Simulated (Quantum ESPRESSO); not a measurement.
# TePd (P-6m2) in Quantum ESPRESSO: a series of runs

Aim: see how the results for TePd move with the level of theory and the settings. Levels: PBE+D2, PBE+D3(BJ). Tasks: phonons.

Everything below comes from runs of Quantum ESPRESSO 7.5. Logs are shortened: lines on timing, memory, paths and dates and some standing lists are left out, and cuts for length are marked.

**1. Starting point**

It takes space group P-6m2 (No. 187, hexagonal). The conventional cell has a = 4.035 Å, b = 4.035 Å, c = 3.938 Å, α = 90.00°, β = 90.00°, γ = 120.00°. Around Pd (site symmetry -6m2) lie 6 Te at 3.05 Å. Te (site symmetry -6m2) is surrounded by 6 Pd at 3.05 Å.

Measurements of this composition are mostly on another form, of space group No. 194.

**2. Phonons, PBE+D2**

pw.in reads:

```
&CONTROL
  calculation = 'scf'
  prefix = 'pwscf'
  outdir = './tmp'
  pseudo_dir = './pseudo'
  tprnfor = .true.
  tstress = .true.
  disk_io = 'low'
/
&SYSTEM
  ibrav = 0
  celldm(1) = 8
  nat = 2
  ntyp = 2
  ecutwfc = 45
  ecutrho = 360
  nbnd = 18
  occupations = 'smearing'
  smearing = 'mv'
  degauss = 0.01469973
  vdw_corr = 'grimme-d2'
/
&ELECTRONS
  conv_thr = 4d-10
  electron_maxstep = 120
  mixing_beta = 0.5
/
ATOMIC_SPECIES
Pd   106.4200 pd_pbe_v1.4.uspp.F.UPF
Te   127.6000 te_pbe_v1.uspp.F.UPF
CELL_PARAMETERS alat
  0.9530768372269   0.0000000000000   0.0000000000000
 -0.4765384186135   0.8253887516333   0.0000000000000
  0.0000000000000   0.0000000000000   0.9301557726949
ATOMIC_POSITIONS crystal
Pd     0.0000000000    0.0000000000    0.0000000000
Te     0.6666666667    0.3333333333    0.5000000000
K_POINTS automatic
6 6 5 0 0 0
```

relax.in reads:

```
&CONTROL
  calculation = 'vc-relax'
  prefix = 'pwscf'
  outdir = './tmp'
  pseudo_dir = './pseudo'
  tprnfor = .true.
  tstress = .true.
  disk_io = 'low'
  nstep = 40
  forc_conv_thr = 0.0001
  etot_conv_thr = 1d-06
/
&SYSTEM
  ibrav = 0
  celldm(1) = 8
  nat = 2
  ntyp = 2
  ecutwfc = 45
  ecutrho = 360
  nbnd = 18
  occupations = 'smearing'
  smearing = 'mv'
  degauss = 0.01469973
  vdw_corr = 'grimme-d2'
/
&ELECTRONS
  conv_thr = 4d-10
  electron_maxstep = 120
  mixing_beta = 0.5
/
&IONS
  ion_dynamics = 'bfgs'
/
&CELL
  cell_dynamics = 'bfgs'
  press = 0
  press_conv_thr = 0.2
/
ATOMIC_SPECIES
Pd   106.4200 pd_pbe_v1.4.uspp.F.UPF
Te   127.6000 te_pbe_v1.uspp.F.UPF
CELL_PARAMETERS alat
  0.9530768372269   0.0000000000000   0.0000000000000
 -0.4765384186135   0.8253887516333   0.0000000000000
  0.0000000000000   0.0000000000000   0.9301557726949
ATOMIC_POSITIONS crystal
Pd     0.0000000000    0.0000000000    0.0000000000
Te     0.6666666667    0.3333333333    0.5000000000
K_POINTS automatic
6 6 5 0 0 0
```

scf2.in reads:

```
&CONTROL
  calculation = 'scf'
  prefix = 'pwscf'
  outdir = './tmp'
  pseudo_dir = './pseudo'
  tprnfor = .true.
  tstress = .true.
  disk_io = 'low'
/
&SYSTEM
  ibrav = 0
  celldm(1) = 8
  nat = 2
  ntyp = 2
  ecutwfc = 45
  ecutrho = 360
  nbnd = 18
  occupations = 'smearing'
  smearing = 'mv'
  degauss = 0.01469973
  vdw_corr = 'grimme-d2'
/
&ELECTRONS
  conv_thr = 1d-13
  electron_maxstep = 120
  mixing_beta = 0.5
  startingpot = 'file'
  startingwfc = 'file'
/
ATOMIC_SPECIES
Pd   106.4200 pd_pbe_v1.4.uspp.F.UPF
Te   127.6000 te_pbe_v1.uspp.F.UPF
CELL_PARAMETERS alat
  0.8842977924907  -0.0000000000000   0.0000000000000
 -0.4421488962453   0.7658243528074   0.0000000000000
  0.0000000000000   0.0000000000000   0.8493514899206
ATOMIC_POSITIONS crystal
Pd     0.0000000000    0.0000000000    0.0000000000
Te     0.6666666667    0.3333333333    0.5000000000
K_POINTS automatic
6 6 5 0 0 0
```

ph.in reads:

```
phonons of TePd
&INPUTPH
  prefix = 'pwscf'
  outdir = './tmp'
  tr2_ph = 1d-18
  fildyn = 'dyn'
  niter_ph = 90
  alpha_mix(1) = 0.4
/
0.0000000000 0.0000000000 0.0000000000
```

dynmat.in reads:

```
&INPUT
  fildyn = 'dyn'
  asr = 'crystal'
  filout = 'dynmat.disp'
  fileig = 'dynmat.eig'
/
```

Potentials or basis: GBRV 1.5 PBE.

Started as:

```
$ OMP_NUM_THREADS=1 pw.x -in pw.in > pw.out
$ OMP_NUM_THREADS=1 pw.x -in relax.in > relax.out
$ OMP_NUM_THREADS=1 pw.x -in scf2.in > scf2.out
$ OMP_NUM_THREADS=1 ph.x -in ph.in > ph.out
$ OMP_NUM_THREADS=1 dynmat.x -in dynmat.in > dynmat.out
```

pw.out:

```text
This program is part of the open-source Quantum ESPRESSO suite
     for quantum simulation of materials; please cite
[... 9 lines left out ...]
     --------------------
     sticks:   dense  smooth     PW     G-vecs:    dense   smooth      PW
     Sum        1429     721    211                43161    15295    2543

     Using Slab Decomposition

     bravais-lattice index     =            0
     lattice parameter (alat)  =       8.0000  a.u.
     unit-cell volume          =     374.6382 (a.u.)^3
     number of atoms/cell      =            2
     number of atomic types    =            2
     number of electrons       =        22.00
     number of Kohn-Sham states=           18
     kinetic-energy cutoff     =      45.0000  Ry
     charge density cutoff     =     360.0000  Ry
     scf convergence threshold =      4.0E-10
     mixing beta               =       0.5000
     number of iterations used =            8  plain     mixing
     Exchange-correlation= SLA  PW   PBE  PBE
                           (   1   4   3   4   0   0   0)

     celldm(1)=   8.000000  celldm(2)=   0.000000  celldm(3)=   0.000000
     celldm(4)=   0.000000  celldm(5)=   0.000000  celldm(6)=   0.000000

     crystal axes: (cart. coord. in units of alat)
               a(1) = (   0.953077   0.000000   0.000000 )
               a(2) = (  -0.476538   0.825389   0.000000 )
               a(3) = (   0.000000   0.000000   0.930156 )

     reciprocal axes: (cart. coord. in units 2 pi/alat)
               b(1) = (  1.049233  0.605775 -0.000000 )
               b(2) = (  0.000000  1.211550  0.000000 )
               b(3) = (  0.000000 -0.000000  1.075089 )

     PseudoPot. # 1 for Pd read from file:
     pd_pbe_v1.4.uspp.F.UPF
     Pseudo is Ultrasoft + core correction, Zval = 16.0
     Generated by new atomic code, or converted to UPF format
     Using radial grid of  887 points,  6 beta functions with:
                l(1) =   0
                l(2) =   0
                l(3) =   1
                l(4) =   1
                l(5) =   2
                l(6) =   2
     Q(r) pseudized with  8 coefficients,  rinner =    1.130   1.130   1.130
                                                       1.130   1.130

     PseudoPot. # 2 for Te read from file:
     te_pbe_v1.uspp.F.UPF
     Pseudo is Ultrasoft + core correction, Zval =  6.0
     Generated by new atomic code, or converted to UPF format
     Using radial grid of  891 points,  5 beta functions with:
                l(1) =   0
                l(2) =   0
                l(3) =   1
                l(4) =   1
                l(5) =   2
     Q(r) pseudized with  6 coefficients,  rinner =    1.800   1.800   1.800
                                                       1.800   1.800

     atomic species   valence    mass     pseudopotential
     Pd               16.00   106.42000     Pd( 1.00)
     Te                6.00   127.60000     Te( 1.00)

     12 Sym. Ops. (no inversion) found

   Cartesian axes

     site n.     atom                  positions (alat units)
         1        Pd     tau(   1) = (   0.0000000   0.0000000   0.0000000  )
         2        Te     tau(   2) = (   0.4765384   0.2751296   0.4650779  )

     -------------------------------------------------
     Parameters for Dispersion (Grimme-D2) Correction:
     -------------------------------------------------
       atom      VdW radius       C_6

        Pd         3.097        855.833
        Te         3.575       1101.101

     number of k points=    21  Marzari-Vanderbilt smearing, width (Ry)=  0.0147
                       cart. coord. in units 2pi/alat
        k(    1) = (   0.0000000   0.0000000   0.0000000), wk =   0.0111111
        k(    2) = (   0.0000000   0.0000000   0.2150177), wk =   0.0222222
        k(    3) = (   0.0000000   0.0000000   0.4300355), wk =   0.0222222
        k(    4) = (   0.0000000   0.2019251   0.0000000), wk =   0.0666667
        k(    5) = (   0.0000000   0.2019251   0.2150177), wk =   0.1333333
        k(    6) = (   0.0000000   0.2019251   0.4300355), wk =   0.1333333
[... 13 lines left out ...]
        k(   20) = (   0.3497444   0.6057752   0.2150177), wk =   0.0444444
        k(   21) = (   0.3497444   0.6057752   0.4300355), wk =   0.0444444

     Dense  grid:    43161 G-vectors     FFT dimensions: (  48,  48,  45)

     Smooth grid:    15295 G-vectors     FFT dimensions: (  36,  36,  32)

     Initial potential from superposition of free atoms

     starting charge      21.4998, renormalised to      22.0000

     negative rho (up, down):  7.524E-02 0.000E+00
     Starting wfcs are   16 randomized atomic wfcs +    2 random wfcs

     Self-consistent Calculation

     iteration #  1     ecut=    45.00 Ry     beta= 0.50
     Davidson diagonalization with overlap
     ethr =  1.00E-02,  avg # of iterations =  4.3

     negative rho (up, down):  7.352E-02 0.000E+00

     total energy              =    -223.82700984 Ry
     estimated scf accuracy    <       2.69136048 Ry

     iteration #  2     ecut=    45.00 Ry     beta= 0.50
     Davidson diagonalization with overlap
     ethr =  1.00E-02,  avg # of iterations =  2.0

     negative rho (up, down):  7.527E-02 0.000E+00

     total energy              =    -224.96083438 Ry
     estimated scf accuracy    <       3.46570629 Ry

     iteration #  3     ecut=    45.00 Ry     beta= 0.50
     Davidson diagonalization with overlap
     ethr =  1.00E-02,  avg # of iterations =  2.0

     negative rho (up, down):  7.544E-02 0.000E+00

     total energy              =    -225.18126641 Ry
     estimated scf accuracy    <       0.25317049 Ry

     iteration #  4     ecut=    45.00 Ry     beta= 0.50
     Davidson diagonalization with overlap
     ethr =  1.15E-03,  avg # of iterations =  2.0
[... 55 lines left out ...]
     negative rho (up, down):  7.565E-02 0.000E+00

     total energy              =    -225.24046906 Ry
     estimated scf accuracy    <       0.00000002 Ry

     iteration # 11     ecut=    45.00 Ry     beta= 0.50
     Davidson diagonalization with overlap
     ethr =  4.77E-11,  avg # of iterations =  1.0

     negative rho (up, down):  7.565E-02 0.000E+00

     total energy              =    -225.24046906 Ry
     estimated scf accuracy    <          7.0E-10 Ry

     iteration # 12     ecut=    45.00 Ry     beta= 0.50
     Davidson diagonalization with overlap
     ethr =  3.20E-12,  avg # of iterations =  2.0

     negative rho (up, down):  7.565E-02 0.000E+00

     End of self-consistent calculation

          k = 0.0000 0.0000 0.0000 (  1893 PWs)   bands (ev):

   -41.6002 -41.4945 -41.4945  -3.8826   5.3871   5.3871   5.4845   6.1129
     6.1129   6.9246   8.7466   8.7466   9.6147  14.1275  14.6953  14.6953
    18.2698  19.9001

          k = 0.0000 0.0000 0.2150 (  1924 PWs)   bands (ev):

   -41.6011 -41.4944 -41.4944  -3.6712   4.6469   5.4562   5.4562   5.9865
     5.9865   6.2264   8.8366   8.8366  11.1652  15.0856  15.0856  15.1100
    17.7861  19.0430

          k = 0.0000 0.0000 0.4300 (  1912 PWs)   bands (ev):

   -41.6025 -41.4943 -41.4943  -3.2628   3.0828   5.4688   5.4688   5.9420
     5.9420   6.3999   8.8843   8.8843  12.6668  14.7392  16.2699  16.2699
    17.9958  17.9959

          k = 0.0000 0.2019 0.0000 (  1906 PWs)   bands (ev):

   -41.6001 -41.4951 -41.4947  -3.6922   4.8834   5.5040   5.6277   5.6639
     6.0921   7.4323   7.6301   8.2897  10.7538  13.8691  15.0013  15.6716
    17.8656  20.1144

          k = 0.0000 0.2019 0.2150 (  1898 PWs)   bands (ev):

   -41.6010 -41.4950 -41.4946  -3.4942   4.6736   5.0653   5.4634   5.8410
     6.0155   6.6081   7.8134   8.5560  12.1238  14.0479  15.7280  15.7563
    16.6131  19.0293

          k = 0.0000 0.2019 0.4300 (  1902 PWs)   bands (ev):

   -41.6024 -41.4949 -41.4945  -3.1166   3.3194   5.2537   5.3142   5.9148
     6.0473   6.4530   7.9156   8.9168  12.8801  14.1000  15.7200  15.7545
    16.9732  18.1483

          k = 0.0000 0.4039 0.0000 (  1904 PWs)   bands (ev):

   -41.6000 -41.4963 -41.4950  -3.2491   3.7764   5.2461   5.6921   5.8154
     6.0511   6.7095   7.4812   8.6556  11.1683  13.6911  15.9728  15.9896
    17.7893  19.8438

          k = 0.0000 0.4039 0.2150 (  1916 PWs)   bands (ev):

   -41.6009 -41.4963 -41.4949  -3.0863   3.9508   4.8511   5.4002   5.8824
     6.2008   6.6579   7.5409   8.0435  12.0487  12.9240  15.6904  16.4902
    17.6034  19.3146

          k = 0.0000 0.4039 0.4300 (  1913 PWs)   bands (ev):

   -41.6022 -41.4962 -41.4948  -2.7859   3.7839   4.5755   5.0346   6.0620
     6.2825   6.5122   7.1542   8.9428  10.6784  13.2950  14.6855  15.9811
    18.4342  20.0382

          k = 0.0000-0.6058 0.0000 (  1906 PWs)   bands (ev):

   -41.5999 -41.4970 -41.4952  -2.9822   3.1656   5.1045   5.6377   6.0307
     6.0787   6.6482   7.0245   9.1759  11.1740  13.8700  15.1887  15.6954
    18.8039  21.0328

          k = 0.0000-0.6058 0.2150 (  1904 PWs)   bands (ev):

   -41.6008 -41.4969 -41.4951  -2.8443   3.4057   4.8352   5.3459   5.9292
     6.3621   6.5442   7.7750   7.8855  11.5443  12.4088  15.6114  16.4477
    18.5809  19.5403

          k = 0.0000-0.6058 0.4300 (  1906 PWs)   bands (ev):

   -41.6022 -41.4967 -41.4950  -2.5950   3.8334   4.2986   4.9072   6.4051
     6.4142   6.4652   7.1490   8.9371   9.3625  12.8583  14.2369  15.8158
    20.5953  21.1847

          k = 0.1749 0.3029 0.0000 (  1906 PWs)   bands (ev):

   -41.6000 -41.4959 -41.4950  -3.3710   4.1829   5.3446   5.5503   5.7834
     6.0369   6.8029   7.4168   8.4142  11.6506  13.9782  15.1943  16.4870
    17.0167  19.9845

          k = 0.1749 0.3029 0.2150 (  1911 PWs)   bands (ev):

   -41.6009 -41.4959 -41.4950  -3.1978   4.3816   4.7182   5.3592   5.8771
     6.1417   6.8416   7.3238   7.9869  12.5922  14.1107  14.6598  15.9872
    16.7848  19.1307

          k = 0.1749 0.3029 0.4300 (  1910 PWs)   bands (ev):

   -41.6023 -41.4957 -41.4948  -2.8749   3.6894   4.7266   5.1633   5.9432
     6.2699   6.5401   7.2059   8.7324  11.5643  13.5729  14.7144  15.9304
    17.9178  20.1189

          k = 0.1749 0.5048 0.0000 (  1906 PWs)   bands (ev):

   -41.5999 -41.4967 -41.4955  -2.9909   3.4615   5.1443   5.3067   5.9679
     6.0581   6.5458   6.7292   9.1965  12.3306  14.1023  15.4280  15.7721
    17.5008  19.0543

          k = 0.1749 0.5048 0.2150 (  1908 PWs)   bands (ev):
[... 7 lines left out ...]
   -41.6022 -41.4965 -41.4953  -2.5982   3.9696   4.2171   4.9576   6.1253
     6.4496   6.6974   7.0470   8.4683   9.8757  12.4592  14.3749  17.7861
    18.3756  21.1760

          k = 0.3497 0.6058 0.0000 (  1902 PWs)   bands (ev):

   -41.5999 -41.4963 -41.4962  -2.8544   3.5970   4.6416   5.1276   5.8893
     6.2414   6.3933   6.4744   9.4959  13.7424  14.4067  15.2704  15.3253
    17.9580  18.0692

          k = 0.3497 0.6058 0.2150 (  1899 PWs)   bands (ev):

   -41.6007 -41.4963 -41.4961  -2.7274   3.9821   4.3121   4.7809   6.0737
     6.4754   6.5123   6.7811   8.3981  11.9685  13.4666  15.9687  16.1441
    17.0555  19.1106

          k = 0.3497 0.6058 0.4300 (  1932 PWs)   bands (ev):

   -41.6021 -41.4961 -41.4960  -2.4990   3.9899   4.1774   4.8839   6.1471
     6.4893   6.5273   7.5251   8.0550   9.7013  11.1434  16.3538  17.1666
    19.4591  20.3756

     the Fermi energy is     7.9484 ev

!    total energy              =    -225.24046906 Ry
     estimated scf accuracy    <          6.5E-12 Ry
     smearing contrib. (-TS)   =      -0.00083385 Ry
     internal energy E=F+TS    =    -225.23963521 Ry

     The total energy is F=E-TS. E is the sum of the following terms:
     one-electron contribution =    -111.52807768 Ry
     hartree contribution      =      66.67297995 Ry
     xc contribution           =     -45.61325302 Ry
     ewald contribution        =    -134.71431513 Ry
     Dispersion Correction     =      -0.05696933 Ry

     convergence has been achieved in  12 iterations

     negative rho (up, down):  7.565E-02 0.000E+00

     Forces acting on atoms (cartesian axes, Ry/au):

     atom    1 type  1   force =     0.00000000   -0.00000000    0.00000000
     atom    2 type  2   force =     0.00000000    0.00000000    0.00000000

     Total force =     0.000000     Total SCF correction =     0.000000

     Computing stress (Cartesian axis) and pressure

     negative rho (up, down):  7.565E-02 0.000E+00
          total   stress  (Ry/bohr**3)                   (kbar)     P=     -129.01
  -0.00080248  -0.00000000   0.00000000         -118.05       -0.00        0.00
  -0.00000000  -0.00080248   0.00000000           -0.00     -118.05        0.00
  -0.00000000   0.00000000  -0.00102596           -0.00        0.00     -150.92

=------------------------------------------------------------------------------=
   JOB DONE.
=------------------------------------------------------------------------------=
```

Run time: 4.9 min. Hardware: 1 thread of Arm Neoverse V2, shared host; peak memory 0.2 GiB.

Results:

| Property | Result |
| --- | --- |
| Free energy | -3065.1727 eV |
| Relaxed volume | 21.82 Å³/atom |
| Relaxed cell | a = 3.744 Å, b = 3.744 Å, c = 3.596 Å, α = 90.00°, β = 90.00°, γ = 120.00° |
| Space group after relaxing (to 0.05 Å) | P-6m2 (No. 187) |
| Pressure after relaxing | -0.1 GPa |
| Band gap on the k mesh | none (metal or under the smearing width) |
| Highest phonon frequency at Γ | 119 cm⁻¹ |

Step by step:
```csv
step,energy change (eV),largest force (eV/Å),pressure (GPa),volume (Å³)
1,0.0000,0.0000,-12.90,55.52
2,-0.2748,0.0000,-11.19,51.94
3,-0.5612,0.0000,-5.97,46.87
4,-0.6078,0.0000,3.90,42.17
5,-0.6255,0.0000,-0.55,43.92
6,-0.6260,0.0000,-0.05,43.70
7,-0.6260,0.0000,0.00,43.67
8,-0.6260,0.0000,0.03,43.66
9,-0.6260,0.0000,0.04,43.64
10,-0.6260,0.0000,0.04,43.63
11,-0.6260,0.0000,0.02,43.64
12,-0.6260,0.0000,0.01,43.64
```

Final structure:
```xyz
2
Lattice="3.7436 0.0000 0.0000 -1.8718 3.2421 0.0000 0.0000 0.0000 3.5957" Properties=species:S:1:pos:R:3 pbc="T T T"
Pd    0.0000    0.0000    0.0000
Te    1.8718    1.0807    1.7978
```

Levels at points of the mesh, in eV from the Fermi level:
```csv
k point,band 9,band 10,band 11,band 12,band 13,band 14
"(0.00, 0.00, 0.00)",-2.68,-1.27,1.15,1.15,2.79,6.01
"(0.00, -0.50, 0.00)",-2.72,-1.90,-1.45,1.83,3.63,6.12
```

Phonon frequencies in cm⁻¹ (negative: imaginary):
```
              q point      frequencies
(0.000, 0.000, 0.000)  1 1 1 88 88 119
```

Optical modes at Γ, degenerate ones joined:
```
cm⁻¹  components  symmetry     active in
  88           2        E'  IR and Raman
 119           1      A''2            IR
```

Caveat: the k mesh is coarse; the mesh is thin for the phonons of a metal; the volume moved by over 15 % at a fixed basis, so the end points are rough; pairwise dispersion overbinds metals, which lowers pressure and volume.

(Part 1 of 2 ends here.)
